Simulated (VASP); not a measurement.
# PtRh: relaxation of cell and atoms with PBEsol

The system is PtRh.

```xyz
2
Lattice="0.0000 2.5833 2.5833 2.5833 0.0000 2.5833 2.5833 2.5833 0.0000" Properties=species:S:1:pos:R:3 pbc="T T T"
Rh    2.5833    2.5833    2.5833
Pt    0.0000    0.0000    0.0000
```

The cell was built by a generator and needn't be a form met in nature.

| Item | Value |
| --- | --- |
| Program | VASP 6.6.1 |
| Task | relaxation of cell and atoms |
| Functional | PBEsol |
| Potentials or basis | VASP PAW PBE potentials, release 64 (Rh_pv, Pt) |
| Cutoff | 600 eV |
| k mesh | 9 × 9 × 9 |
| Occupations | fermi-dirac, width 0.05 eV |
| Spin | no spin polarisation |
| Further INCAR settings | ALGO = Fast; EDIFF = 1e-06; IBRION = 2; EDIFFG = -0.01; NSW = 40; ISIF = 3 |

```
Relaxed volume                         : 16.53 Å³/atom
Relaxed cell                           : a = 3.602 Å, b = 3.602 Å, c = 3.602 Å, α = 60.00°, β = 60.00°, γ = 60.00°
Space group after relaxing (to 0.05 Å) : Fm-3m (No. 225)
Energy gained by relaxing              : 19.3 meV/atom
Ionic steps                            : 4
Pressure after relaxing                : -0.1 GPa
Band gap on the k mesh                 : none (metal or under the smearing width)
```

The path:
```csv
step,energy change (eV),largest force (eV/Å),pressure (GPa),volume (Å³)
1,0.0000,0.0000,-8.19,34.48
2,0.1487,0.0000,23.67,30.27
3,-0.0385,0.0000,-0.23,33.08
4,-0.0385,0.0000,-0.06,33.05
```

Final structure:
```
CELL_PARAMETERS angstrom
0.00000 2.54716 2.54716
2.54716 0.00000 2.54716
2.54716 2.54716 0.00000
ATOMIC_POSITIONS crystal
Rh 0.50000 0.50000 0.50000
Pt 0.00000 0.00000 0.00000
```

Levels at points of the mesh, in eV from the Fermi level:
```tsv
k point	band 9	band 10	band 11	band 12	band 13	band 14	band 15	band 16
(0.00, 0.00, 0.00)	-4.97	0.58	0.58	0.58	2.37	2.37	9.87	11.15
```

Wall time 69 s on 1 thread of Intel(R) Xeon(R) 6975P-C (Granite Rapids) (shared host), peak memory 0.17 GiB.

Caveat: the PAW data sets were made with another functional, which shifts forces and pressure a little. Spin-orbit coupling is left out, which matters for the levels of Pt.
